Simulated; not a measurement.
A free-standing layer: C (triangular monolayer)

A guessed layer is relaxed in its plane on PAW files, symmetry kept. The start:

```
CELL_PARAMETERS angstrom
1.52000 0.00000 0.00000
-0.76000 1.31636 0.00000
0.00000 0.00000 22.00000
ATOMIC_POSITIONS crystal
C 0.00000 0.00000 0.50000
```

All numbers are PBE results (scalar-relativistic) from the program, with a Γ-centred 21×21×1 k mesh, Fermi–Dirac smearing of 0.03 eV, no spin polarisation. Methods: LAPW: all electrons, basis error target 1 meV/atom; PAW: frozen-core files, cutoff 420 eV.

The relaxation takes a 24×24×1 mesh and no images along the normal. Single points take 16 Å of vacuum and a dipole correction. Whether the layer is stable against distortions or other structures wasn't tested.

(1) What geometry does it relax to?

(2) What are its gap and its levels against the vacuum?

(3) How does its energy compare with the elements (C graphite)?

(4) Both vectors of the plane are scaled by 0.92, heights and fractions held. What does LAPW give?

(5) A field of 0.5 V/Å is applied along the normal, atoms held. What follows?

Answers

(1) a = 1.725 Å, flat, shortest distance 1.725 Å. LAPW, relaxing on from there, ends at a = 1.713 Å. The cell:
```yaml
crystal:
  lattice:
    - [1.72539, 0.00000, 0.00000]
    - [-0.86269, 1.49423, 0.00000]
    - [0.00000, 0.00000, 16.00000]
  atoms:
    - { symbol: C, position: [0.00000, 0.00000, 0.50000] }
```

(2) LAPW: no gap, work function 4.33 eV. PAW: no gap, work function 4.33 eV.

(3) It lies at +3.949 eV/atom by LAPW and +3.951 eV/atom by PAW. PBE lacks dispersion, which leaves layered or molecular solids underbound, be they references or the compound itself.

(4) The energy rises by 300.5 meV/atom, the mean stress in the plane is 30.3 N/m (positive in compression), and the sheet is: no gap, work function 2.92 eV. Read as harmonic, ΔE/(A·ε²) = C11 + C12 ≈ 290 N/m with the atoms clamped, a rough figure, since a strain of this size isn't harmonic.

(5) LAPW finds an induced dipole of 0.0160 e·Å a cell (PAW 0.0160), that is 2.24 Å for 4πα over the area, against 0.00 Å between the outer atoms; the gap is zero (PAW zero).

Run times: 8 timed runs behind this took 2.2 to 27 s of wall time each (median 9.9 s), on 2 threads of Intel Xeon at 2.5 GHz (Skylake/Cascade Lake). Launch command: `dft run input.yaml --threads 2 --pin off --max-ram 4096MiB --backend cpu --events-out ev --progress --plain --runs-dir out`. The hosts were shared, and the program was a development build.
